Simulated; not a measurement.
**RbH: computed DOS**

```cif
data_structure
_symmetry_space_group_name_H-M 'Pm-3m'
_symmetry_Int_Tables_number 221
_cell_length_a 3.6219
_cell_length_b 3.6219
_cell_length_c 3.6219
_cell_angle_alpha 90.000
_cell_angle_beta 90.000
_cell_angle_gamma 90.000
_cell_volume 47.51
loop_
_atom_site_label
_atom_site_type_symbol
_atom_site_symmetry_multiplicity
_atom_site_Wyckoff_symbol
_atom_site_fract_x
_atom_site_fract_y
_atom_site_fract_z
_atom_site_occupancy
Rb1 Rb 1 a 0.00000 0.00000 0.00000 1
H1 H 1 b 0.50000 0.50000 0.50000 1
```

The runs use the primitive cell with vectors (3.622, 0.000, 0.000), (0.000, 3.622, 0.000), (0.000, 0.000, 3.622) Å, to which the k mesh refers.

Symmetry: Pm-3m, No. 221, cubic system. Conventional cell: a = 3.622 Å, b = 3.622 Å, c = 3.622 Å, α = 90.00°, β = 90.00°, γ = 90.00°. Around Rb (site symmetry m-3m) lie 8 H at 3.14 Å. Around H (site symmetry m-3m) lie 8 Rb at 3.14 Å.

The structure comes from a relaxation in the same program, started in the CsCl type, and has space group Pm-3m. Whether it is a known phase or the ground state wasn't checked.

The calculation used an electronic-structure code, DFT, PBE, all-electron LAPW, scalar-relativistic.

Settings: a Γ-centred 11×11×11 k mesh, Fermi–Dirac smearing of 0.08 eV, basis error target 0.5 meV/atom, no spin polarisation.

Which of the resolved shells contributes most in the top eV of the valence band?

H 1s, with 92 % of all states there; Rb 5s follows with 2 %.

Tabulate the density of states.

States per eV and cell, averaged over 0.6 eV, from -2.9 to 2.9 eV, with energies (bin centres) from the valence-band top; empty bins are left out. The partial columns, the largest 2 alone, are projections on Löwdin-orthogonalised atomic shells (those that the program's projection atoms carry: the occupied ones and, for some elements, an empty d or f shell; other empty shells have no column), summed over atoms of an element. Weights on diffuse s and p shells depend on that basis and aren't pure angular character.
```json
{"E (eV)": "-2.7", "total": "0.05", "H 1s": "0.02", "Rb 5s": "0.03"}
{"E (eV)": "-2.1", "total": "0.28", "H 1s": "0.13", "Rb 5s": "0.12"}
{"E (eV)": "-1.5", "total": "1.10", "H 1s": "0.81", "Rb 5s": "0.22"}
{"E (eV)": "-0.9", "total": "1.80", "H 1s": "1.61", "Rb 5s": "0.08"}
{"E (eV)": "-0.3", "total": "0.11", "H 1s": "0.11", "Rb 5s": "0.00"}
{"E (eV)": "2.7", "total": "0.19", "H 1s": "0.01", "Rb 5s": "0.16"}
```

Cost: the run behind this (2 atoms in its input) took 7.4 s on one thread of Intel Xeon Platinum 8259CL (Skylake/Cascade Lake), with a peak memory of 0.31 GiB. Command: `dft run input.yaml --threads 1 --pin off --max-ram 2048MiB --backend cpu --events-out ev --progress --plain --runs-dir out`. The host was shared, and the program was a development build.
